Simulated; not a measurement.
These are results of an electronic-structure code, DFT PBE, scalar-relativistic, plane waves, PAW, not measurements. Each cell gets a short relaxation within its symmetry: 420 eV, a coarse mesh through Γ, smearing of 0.2 eV, at most 16 steps to 0.08 eV/Å and 0.8 GPa. No spin polarisation. Energies are free energies per atom, good to about 0.1 eV/atom between metallic cells, end volumes are rough, and groups of ends are read at 0.1 Å.

Two trial cells of AlIn7, not yet relaxed:

A.

```yaml
crystal:
  lattice:
    - [6.31554, 0.00000, 0.00000]
    - [-3.15777, 5.46942, 0.00000]
    - [0.00000, 0.00000, 6.14132]
  atoms:
    - { symbol: Al, position: [0.33333, 0.66667, 0.00000] }
    - { symbol: In, position: [0.55063, 0.44937, 0.79476] }
    - { symbol: In, position: [0.55063, 0.10126, 0.79476] }
    - { symbol: In, position: [0.89874, 0.44937, 0.79476] }
    - { symbol: In, position: [0.55063, 0.44937, 0.20524] }
    - { symbol: In, position: [0.55063, 0.10126, 0.20524] }
    - { symbol: In, position: [0.89874, 0.44937, 0.20524] }
    - { symbol: In, position: [0.00000, 0.00000, 0.00000] }
```

B.

```yaml
crystal:
  lattice:
    - [6.31870, 0.00000, 0.00000]
    - [0.00000, 6.31870, 0.00000]
    - [0.00000, 0.00000, 6.31870]
  atoms:
    - { symbol: Al, position: [0.00000, 0.00000, 0.00000] }
    - { symbol: In, position: [0.25262, 0.25262, 0.25262] }
    - { symbol: In, position: [0.00000, 0.50000, 0.50000] }
    - { symbol: In, position: [0.50000, 0.50000, 0.00000] }
    - { symbol: In, position: [0.50000, 0.00000, 0.50000] }
    - { symbol: In, position: [0.74738, 0.25262, 0.74738] }
    - { symbol: In, position: [0.74738, 0.74738, 0.25262] }
    - { symbol: In, position: [0.25262, 0.74738, 0.74738] }
```

Question: Which is lower as given, and which after relaxing?

Answer: As given, B is lower by 1.85 eV/atom. Relaxed, A is lower by 0.19 eV/atom, so the order turns round. A goes from P-6m2 at 26.5 Å³/atom to P-6m2 at 30.6 Å³/atom and gains 2.17 eV/atom. B goes from P-43m at 31.5 Å³/atom to P-43m at 37.3 Å³/atom and gains 0.13 eV/atom. The closest pair in A goes from In–In at 2.20 Å to Al–In at 2.70 Å. The closest pair in B goes from In–In at 2.73 Å to Al–In at 2.69 Å. At the end: counting all near atoms (those within 1.25 times the shortest distance at each site; a plus sign parts nearer from farther groups; a slash parts the counts of unlike sites), A has Al 6, In 1+3/15 and B has Al 4, In 1+3/4. The lowest end among all the guesses of this search lies 0.20 eV/atom under the better of the two.

Timing: of two of the runs behind this (PBE cell relaxation; inputs of 8 atoms), the shorter took 79 s of wall time and the longer 2.7 min, on one thread of AMD EPYC (Zen 3). Launch command: `dft run input.yaml --threads 1 --pin off --max-ram 2560MiB --backend cpu --events-out ev --progress --plain --runs-dir out`. The hosts were shared, so the times are rough. The program was a development build.
